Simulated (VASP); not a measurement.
# The (0 0 1) face of Na3Pd: relaxation and electronic structure

Wanted: how the (0 0 1) face of Na3Pd relaxes, and what it costs to take an electron out. The start is a computed cell from the Materials Project.

Program: VASP 6.6.1. Level of theory: PBE; plane waves and PAW (Na_pv, Pd). Results are calculated unless marked as measured.

Report form: the programs' logs are mostly left out.

### 1. The starting structure

The cell holds 14 atoms: 11 Na and 3 Pd. Cell: a = 4.751 Å, b = 4.751 Å, c = 27.607 Å, α = 90.0°, β = 90.0°, γ = 90.0°. It derives from Na3Pd. The (0 0 1) slab of Na3Pd, cut from the database cell. Vacuum lies along c.

### 2. Relaxing the slab

The free atoms relax, while those held by selective dynamics keep their cut positions.

Input file INCAR:

```
SYSTEM = Na11Pd3
PREC = Normal
ENCUT = 300
EDIFF = 1E-05
NELM = 120
ISMEAR = 0
SIGMA = 0.05
LREAL = Auto
ALGO = Fast
GGA = PE
NBANDS = 67
LASPH = .TRUE.
LORBIT = 11
LWAVE = .FALSE.
LCHARG = .FALSE.
KPAR = 2
NCORE = 2
IBRION = 2
NSW = 40
ISIF = 2
EDIFFG = -0.03
POTIM = 0.4
MAXMIX = 40
IDIPOL = 3
LDIPOL = .TRUE.
DIPOL = 0.5 0.5 0.5
```

Input file POSCAR:

```
Na11Pd3
1.0
    4.7506460000      0.0000000000      0.0000000000
    0.0000000000      4.7506460000      0.0000000000
    0.0000000000      0.0000000000     27.6068160000
Na Pd
11 3
Selective dynamics
Direct
    0.5000000000      0.0000000000      0.2716720400  F F F
    0.0000000000      0.5000000000      0.2716720400  F F F
    0.0000000000      0.0000000000      0.3477813600  F F F
    0.0000000000      0.5000000000      0.4238906800  F F F
    0.5000000000      0.0000000000      0.4238906800  F F F
    0.5000000000      0.5000000000      0.5000000000  T T T
    0.5000000000      0.0000000000      0.5761093200  T T T
    0.0000000000      0.5000000000      0.5761093200  T T T
    0.0000000000      0.0000000000      0.6522186400  T T T
    0.0000000000      0.5000000000      0.7283279600  T T T
    0.5000000000      0.0000000000      0.7283279600  T T T
    0.5000000000      0.5000000000      0.3477813600  F F F
    0.0000000000      0.0000000000      0.5000000000  T T T
    0.5000000000      0.5000000000      0.6522186400  T T T
```

Input file KPOINTS:

```
Automatic mesh
0
Gamma
4 4 1
0 0 0
```

Potentials, in the order of the species: Na_pv and Pd (PBE family, release 64).

The run is started by

```sh
$ mpirun -np 4 vasp_std
```

Wall time 2.4 min (4 MPI ranks of AMD EPYC 7R43, shared host); peak memory 0.69 GiB.

This run has no spin polarisation. Its electron count is odd, so without a moment it is a metal by construction. The run keeps the 8 symmetry operations of its start, so it cannot find a distortion of lower symmetry.

The steps of the relaxation:

```csv
step,energy less that of the first step (eV),largest force (eV/Å)
1,0.0000,0.1012
2,-0.0008,0.0894
3,-0.0028,0.0747
4,-0.0055,0.0343
5,-0.0048,0.0799
6,-0.0062,0.0343
7,-0.0061,0.0423
8,-0.0062,0.0375
9,-0.0062,0.0399
10,-0.0062,0.0374
11,-0.0062,0.0386
12,-0.0065,0.0252
```

The atoms that moved most (Å):

```
atom     dx     dy      dz  length
 Na9  0.000  0.000  -0.059   0.059
Pd14  0.000  0.000   0.036   0.036
 Na7  0.000  0.000  -0.032   0.032
 Na8  0.000  0.000  -0.032   0.032
Na10  0.000  0.000   0.009   0.009
Na11  0.000  0.000   0.009   0.009
 Na6  0.000  0.000  -0.006   0.006
```

Final coordinates:

```xyz
14
Lattice="4.7506 0.0000 0.0000 0.0000 4.7506 0.0000 0.0000 0.0000 27.6068" Properties=species:S:1:pos:R:3
Na    2.3753    0.0000    7.5000
Na    0.0000    2.3753    7.5000
Na    0.0000    0.0000    9.6011
Na    0.0000    2.3753   11.7023
Na    2.3753    0.0000   11.7023
Na    2.3753    2.3753   13.7975
Na    2.3753    0.0000   15.8722
Na    0.0000    2.3753   15.8722
Na    0.0000    0.0000   17.9471
Na    0.0000    2.3753   20.1156
Na    2.3753    0.0000   20.1156
Pd    2.3753    2.3753    9.6011
Pd    0.0000    0.0000   13.8023
Pd    2.3753    2.3753   18.0414
```

This step gave:

| Item | Value |
| --- | --- |
| electronic cycles | 80 |
| electrons | 107 |
| free energy (TOTEN) | -29.81 eV |
| energy at zero smearing | -29.80 eV |
| Fermi energy | 0.0575 eV |
| labelled metallic, from the levels on this mesh | yes |
| dipole moment | 0, 0, 3.81e-4 e·Å |

The run ended after 12 ionic steps, 0.007 eV below its first step, once the forces on the free atoms met EDIFFG = -0.03.

Only the dipole across the slab is computed (IDIPOL = 3); zeros along the plane are no results.

### 3. Potential and states of the slab

A static run writes the electrostatic potential without exchange and correlation (LVHAR), which is flat in the vacuum and gives the level to count from. The dipole correction cancels the field that unlike faces would set up across the vacuum.

Input file INCAR:

```
SYSTEM = Na11Pd3
PREC = Normal
ENCUT = 300
EDIFF = 1E-06
NELM = 120
ISMEAR = 0
SIGMA = 0.05
LREAL = Auto
ALGO = Fast
GGA = PE
NBANDS = 85
LASPH = .TRUE.
LORBIT = 11
LWAVE = .TRUE.
LCHARG = .TRUE.
IDIPOL = 3
LDIPOL = .TRUE.
DIPOL = 0.5 0.5 0.5
LVHAR = .TRUE.
LVACPOTAV = .TRUE.
LELF = .TRUE.
NEDOS = 1500
```

Input file POSCAR:

```
Na11Pd3
1.0
    4.7506460000      0.0000000000      0.0000000000
    0.0000000000      4.7506460000      0.0000000000
    0.0000000000      0.0000000000     27.6068160000
Na Pd
11 3
Direct
    0.5000000000      0.0000000000      0.2716720400
    0.0000000000      0.5000000000      0.2716720400
    0.0000000000      0.0000000000      0.3477813600
    0.0000000000      0.5000000000      0.4238906800
    0.5000000000      0.0000000000      0.4238906800
    0.5000000000      0.5000000000      0.4997853558
    0.5000000000      0.0000000000      0.5749369475
    0.0000000000      0.5000000000      0.5749369475
    0.0000000000      0.0000000000      0.6500971170
    0.0000000000      0.5000000000      0.7286479123
    0.5000000000      0.0000000000      0.7286479123
    0.5000000000      0.5000000000      0.3477813600
    0.0000000000      0.0000000000      0.4999589250
    0.5000000000      0.5000000000      0.6535142235
```

KPOINTS is that of step 2.

The run is started by

```sh
$ mpirun -np 4 vasp_std
```

Wall time 62 s (4 MPI ranks); peak memory 0.42 GiB.

Numbers from this step:

* electronic cycles: 25
* DOS at the Fermi level: 4.434 states/eV/cell
* dipole moment: 0, 0, 4.37e-4 e·Å
* vacuum levels: 2.767, 2.763 eV
* work functions of the upper and lower face: 2.709, 2.706 eV

The density of states has structure finer than the step of the table below, so its rows give means over 1 eV, whole bins alone (the curve runs from -12.0 to 7.96 eV). Peaks (eV: height): total -1.8: 92.2, 4.1: 21.5, 6.1: 24.6, 6.5: 20.3; Na s -2.0: 1.03, 4.1: 1.51, 4.5: 0.901, 6.1: 0.981; Na p 5.1: 1.03, 5.7: 1.06, 6.5: 1.37, 6.8: 1.16; Pd s -3.3: 1.09, -1.4: 0.952, -0.8: 0.985, -0.7: 0.904; Pd p 1.0: 1.04, 1.8: 1.65, 3.6: 1.03, 3.9: 1.60.

Means over bins of 0.074 eV. Density of states against energy, zero at the Fermi level; means over each step; values in states/eV/cell:

| energy (eV) | total | Na s | Na p | Pd s | Pd p | Pd d |
| --- | --- | --- | --- | --- | --- | --- |
| -5 | 0 | 0 | 0 | 0 | 0 | 0 |
| -4 | 0.749 | 0.0899 | 0.00524 | 0.121 | 0.00339 | 0.00223 |
| -3 | 2.79 | 0.260 | 0.0507 | 0.431 | 0.0243 | 0.190 |
| -2 | 30.3 | 0.427 | 0.202 | 0.366 | 0.0821 | 23.6 |
| -1 | 6.10 | 0.308 | 0.135 | 0.438 | 0.153 | 2.10 |
| 0 | 4.04 | 0.265 | 0.178 | 0.204 | 0.205 | 0.263 |
| 1 | 6.11 | 0.326 | 0.319 | 0.179 | 0.373 | 0.362 |
| 2 | 6.31 | 0.213 | 0.370 | 0.101 | 0.486 | 0.247 |
| 3 | 8.66 | 0.311 | 0.443 | 0.153 | 0.448 | 0.243 |
| 4 | 10.4 | 0.438 | 0.443 | 0.154 | 0.469 | 0.383 |
| 5 | 8.93 | 0.389 | 0.466 | 0.0782 | 0.241 | 0.348 |
| 6 | 12.2 | 0.508 | 0.560 | 0.149 | 0.271 | 0.376 |
| 7 | 9.33 | 0.245 | 0.548 | 0.194 | 0.242 | 0.357 |

The planar average of the electrostatic potential oscillates, so the rows of the table below give means over windows of 2.07 Å about each position, cut where the curve ends. Its maxima inside the range that stand out by 2 % of the span (Å: eV): 8.5: 0.523, 10.7: 0.548, 12.8: 0.555, 14.8: 0.488, 16.9: 0.624, 19.1: 0.571. Its minima: 7.5: -3.89, 9.5: -6.74, 11.7: -3.51, 13.8: -6.67, 15.9: -3.55, 18.1: -6.69, 20.1: -3.85.

Zero at the Fermi level. Planar average of the electrostatic potential against height; means over each step:

```csv
height (Å),planar average of the electrostatic potential (eV)
1.03,2.71
3.10,2.70
5.17,2.32
7.24,-1.68
9.31,-3.30
11.38,-1.57
13.45,-3.18
15.52,-1.63
17.59,-3.13
19.66,-1.80
21.73,1.50
23.80,2.68
25.87,2.71
```

Density of states in the PAW spheres, an atom over height of the layer and energy from the Fermi level.

Ten even steps from '_' (0.0 states/eV) to '@' (12.3 states/eV), each cell a mean:
```
________________
________________
________________
________________
________________
__::__--____++__
__++__--____@@__
____________..__
________________
________________
________________
________________
________________
________________
________________
________________
________________
________________
________________
________________
________________
________________
```
Columns: height of the layer (Å) from 7.5 to 20.1 (not evenly spaced); rows upwards: energy from the Fermi level (eV) from -7.9 to 0.5.

Force by atom:

| atom | x (eV/Å) | y (eV/Å) | z (eV/Å) | size |
| --- | --- | --- | --- | --- |
| Na1 | 0.000 | 0.000 | -0.024 | 0.024 |
| Na2 | 0.000 | 0.000 | -0.024 | 0.024 |
| Na3 | 0.000 | 0.000 | 0.101 | 0.101 |
| Na4 | 0.000 | 0.000 | 0.042 | 0.042 |
| Na5 | 0.000 | 0.000 | 0.042 | 0.042 |
| Na6 | 0.000 | 0.000 | -0.026 | 0.026 |
| Na7 | 0.000 | 0.000 | -0.009 | 0.009 |
| Na8 | 0.000 | 0.000 | -0.009 | 0.009 |
| Na9 | 0.000 | 0.000 | 0.002 | 0.002 |
| Na10 | 0.000 | 0.000 | -0.013 | 0.013 |
| Na11 | 0.000 | 0.000 | -0.013 | 0.013 |
| Pd12 | 0.000 | 0.000 | -0.060 | 0.060 |
| Pd13 | 0.000 | 0.000 | -0.011 | 0.011 |
| Pd14 | 0.000 | 0.000 | 0.002 | 0.002 |

Electrostatic potential energy in the ca plane at fractional y = 0.000, with atoms of Na and Pd within 0.2 Å of it. With pseudopotentials it is smooth inside the atoms' cores, unlike the true potential.

Ten even steps from '0' (-29 eV) to '9' (3 eV), each cell a mean:
```
99999999999999999998520258999995000039999985
99999999999999999998754578999998200279999987
99999999999999999999888889999999866799999998
99999999999999887889999999887899999999888899
99999999999998753478999998744589999998544689
99999999999998520148999998411269999997311489
99999999999998510148999998410269999996200379
99999999999998632368999998532479999997423589
99999999999999876689999999866789999999766889
99999999999999988899988899988999988999988999
99999999999999999998866688999998522489999988
99999999999999999998632368999996000059999986
99999999999999999998410158999994000039999985
```
Columns run along c (16.0 Å, from fractional 0.06 to 0.64 of the cell; values clipped at the 3rd and 97th percentile), rows up along a (4.8 Å). Atoms in or near the plane, at fractional coordinates: Na at (0.27, 0.50), Na at (0.35, 0.00), Na at (0.42, 0.50), Na at (0.57, 0.50), Pd at (0.50, 0.00).

Valence density in the ca plane at fractional y = 0.000, with atoms of Na and Pd within 0.2 Å of it. It is the smooth field of the valence electrons, not physical close to the nuclei.

Values in units of 1e0 e/Å³, 7 rows by 16 columns, each cell a mean:
```
0.0 0.0 0.0 0.0 0.0 0.0 0.0 1.3 3.0 0.0 0.1 0.8 3.0 0.4 0.1 0.1
0.0 0.0 0.0 0.0 0.0 0.0 0.0 0.1 0.1 0.0 0.1 0.2 0.4 0.1 0.1 0.0
0.0 0.0 0.0 0.0 0.0 1.1 1.5 0.0 0.0 0.5 2.1 0.1 0.1 0.2 2.3 0.1
0.0 0.0 0.0 0.0 0.0 3.5 4.5 0.1 0.0 1.5 6.4 0.1 0.0 0.5 7.2 0.4
0.0 0.0 0.0 0.0 0.0 0.4 0.6 0.0 0.0 0.2 0.8 0.1 0.1 0.1 0.9 0.1
0.0 0.0 0.0 0.0 0.0 0.0 0.0 0.1 0.3 0.0 0.1 0.3 0.8 0.2 0.0 0.0
0.0 0.0 0.0 0.0 0.0 0.0 0.0 2.0 4.8 0.1 0.1 1.1 4.0 0.6 0.1 0.2
```
Columns run along c (16.0 Å, from fractional 0.06 to 0.64 of the cell), rows up along a (4.8 Å). Atoms in or near the plane, at fractional coordinates: Na at (0.27, 0.50), Na at (0.35, 0.00), Na at (0.42, 0.50), Na at (0.57, 0.50), Pd at (0.50, 0.00).

ELF in the ca plane at fractional y = 0.000, with atoms of Na and Pd within 0.2 Å of it. It is the smooth field of the valence electrons, not physical close to the nuclei.

Ten even steps from '0' (0.00) to '9' (0.80), each cell a mean:
```
00000000059788999740131230033333200133343102
00000000078778877641023310123333321233333100
00000000077665321122000000100123333333210110
00000000077552001101111111001002333331000001
00000000165520023320123320133310233310233201
00000000014520131131023310220220233201301310
00000000004410130031023310310130133201300310
00000000155520033330123320132310233310333301
00000000076541012210122211012101333320022001
00000000077664210011100001000123333332100010
00000000077677755441012200122333332333322100
00000000069778998741132330023333200133333102
00000000029989998740220031023333100023333103
```
Columns run along c (16.0 Å, from fractional 0.06 to 0.64 of the cell), rows up along a (4.8 Å). Atoms in or near the plane, at fractional coordinates: Na at (0.27, 0.50), Na at (0.35, 0.00), Na at (0.42, 0.50), Na at (0.57, 0.50), Pd at (0.50, 0.00).

The density of states holds every band computed, so its fall toward the upper end of the range is no gap.

The map of layer states is cut here 0.5 eV above the Fermi level, so it leaves out the states above that.

The vacuum level lies 2.71 eV above the Fermi level at the upper face; both faces agree, as the slab has next to no dipole.

The program found no field-free point at its default tolerance, and its printed vacuum level lies off the flat part of the planar average, by -0.04 eV at the upper face; the levels here are read from the flat part.

On this mesh the fine structure of the density of states is sampling noise, and high empty states may be cut by the number of bands.

### 4. Tunnelling image, filled states within 1 eV

A partial density over this window, at constant height above the top atom, is the Tersoff-Hamann picture of a tunnelling image.

Input file INCAR:

```
SYSTEM = Na11Pd3
PREC = Normal
ENCUT = 300
EDIFF = 1E-05
NELM = 120
ISMEAR = 0
SIGMA = 0.05
LREAL = Auto
ALGO = Fast
GGA = PE
NBANDS = 88
LASPH = .TRUE.
LWAVE = .FALSE.
LCHARG = .FALSE.
ISTART = 1
LPARD = .TRUE.
NBMOD = -3
EINT = -1 0
LSEPB = .FALSE.
LSEPK = .FALSE.
```

POSCAR is that of step 3.

KPOINTS is that of step 3.

The WAVECAR or CHGCAR of an earlier step is read.

The run is started by

```sh
$ mpirun -np 4 vasp_std
```

Run time: 3.8 s. Hardware: 4 MPI ranks; 11 s of CPU time.

Local density of states in the window along a and b. Constant height, 2.5 Å above the top atom.

Ten even steps from '0' (1.77 × 1e-3 e/Å³) to '9' (1.91 × 1e-3 e/Å³), each cell a mean:
```
777888899999999999999998888777
777888889999999999999998888877
888888888888888888888888888888
888888888888777777788888888888
888888877776666666677777888888
999988776665554445556667788999
999988766544433333445567788999
999988765443222222334556788999
999987765432111111223456788999
999987654322100000122456788999
999987654321000000112345788999
999987654321100000122345788999
999987665332110001123456788999
999988765433211112233456788999
999988766544332223344566788999
999988776555444444455667788999
899888777666655555666677888899
888888887777777777777788888888
888888888888888888888888888888
888888889999999999999998888888
777888899999999999999998888877
777888889999999999999998888777
```
Columns: along a (fractional) from 0 to 0.975; rows upwards: along b (fractional) from 0 to 0.975.

Partial charge density in the ca plane at fractional y = 0.000, with atoms of Na and Pd within 0.2 Å of it. It is the smooth field of the valence electrons, not physical close to the nuclei.

Ten steps, logarithmic in the rise over the least value, from '0' (0.000 Å⁻³) to '9' (0.085 Å⁻³), each cell a mean:
```
00000001123445566554334312234567899876543322
00000001123445566554322223334566777766543332
00000001123445555554333333334456677665443333
00000001123445555444333444333455666655433344
00000001123445444333334444323345555554333344
00000001123444445433344444345334555543354334
00000001123444345433344443355434555543455334
00000001123444444333344444333345555554333344
00000001123445554444333444333345666655433344
00000001123445555544333333333456666665433334
00000001123445566554322233334556777765543333
00000001123445566554323222334567888876543322
00000001123445566554345312234567999976543321
```
Columns run along c (16.0 Å, from fractional 0.06 to 0.64 of the cell), rows up along a (4.8 Å). Atoms in or near the plane, at fractional coordinates: Na at (0.27, 0.50), Na at (0.35, 0.00), Na at (0.42, 0.50), Na at (0.57, 0.50), Pd at (0.50, 0.00).

Shared out to the nearest atoms, the partial charge density has 66 % on Na; its largest share on one atom is 13 % (Pd13), and it takes 10 of the 14 atoms to pass 80 %.

Between its 5th and 95th percentile the partial density varies by a factor of 1.1, which sets the contrast of the image.

### 5. The slab in a field, field -0.2

A field across the slab, with the atoms held, gives the electronic response: the dipole changes linearly with the field, and the energy has a linear term from the slab's own dipole and a quadratic one from its polarisability.

Input file INCAR:

```
SYSTEM = Na11Pd3
PREC = Normal
ENCUT = 300
EDIFF = 1E-06
NELM = 120
ISMEAR = 0
SIGMA = 0.05
LREAL = Auto
ALGO = Fast
GGA = PE
NBANDS = 67
LASPH = .TRUE.
LORBIT = 11
LWAVE = .FALSE.
LCHARG = .FALSE.
KPAR = 2
NCORE = 2
IDIPOL = 3
LDIPOL = .TRUE.
DIPOL = 0.5 0.5 0.5
EFIELD = -0.2
LVHAR = .TRUE.
```

POSCAR is that of step 4.

KPOINTS is that of step 4.

The run is started by

```sh
$ mpirun -np 4 vasp_std
```

It took 45 s on 4 MPI ranks; peak memory 0.62 GiB; 2.9 min of CPU time.

Numbers from this step:

```
electronic cycles       : 26
free energy (TOTEN)     : -29.85 eV
energy at zero smearing : -29.85 eV
Fermi energy            : 0.0515 eV
dipole moment           : 0, 0, -0.4273 e·Å
```

The planar average of the electrostatic potential oscillates, so the rows of the table below give means over windows of 2.19 Å about each position, cut where the curve ends. Its maxima inside the range that stand out by 2 % of the span (Å: eV): 4.6: 2.48, 8.5: 0.515, 10.7: 0.545, 12.8: 0.558, 14.8: 0.486, 16.9: 0.627, 19.1: 0.580, 27.1: 3.68. Its minima: 0.5: 1.77, 7.5: -3.89, 9.5: -6.74, 11.7: -3.52, 13.8: -6.67, 15.9: -3.54, 18.1: -6.68, 20.1: -3.85.

Zero at the Fermi level. Table of planar average of the electrostatic potential by height; means over each step:

| height (Å) | planar average of the electrostatic potential (eV) |
| --- | --- |
| 1.09 | 1.98 |
| 3.29 | 2.31 |
| 5.48 | 2.01 |
| 7.67 | -1.69 |
| 9.86 | -3.15 |
| 12.05 | -1.54 |
| 14.24 | -3.08 |
| 16.43 | -1.68 |
| 18.62 | -2.99 |
| 20.81 | -0.957 |
| 23.00 | 2.72 |
| 25.19 | 3.29 |
| 27.38 | 3.56 |

(Part 1 of 2 ends here.)

[Lines on the potential files, build, host, timing and source positions are cut from VASP's logs without a mark.]

[Logs are printed without paths, hosts, clocks, repeated set-up lines and the standing remarks that a program may print on its own settings, such as how far it seeks lower states.]

[Hosts, paths, dates, database ids (printed as entryN), source tags and the programs' standing remarks are cut or masked in the printed files.]

[In band tables of VASP the shares of atoms and orbitals are scaled to a sum of 1 inside the atoms' spheres.]

[Runs that stopped without an error message from VASP are left out.]

[VASP counts the dipole in electrons times Å, so a positive number points the physical dipole along −c.]
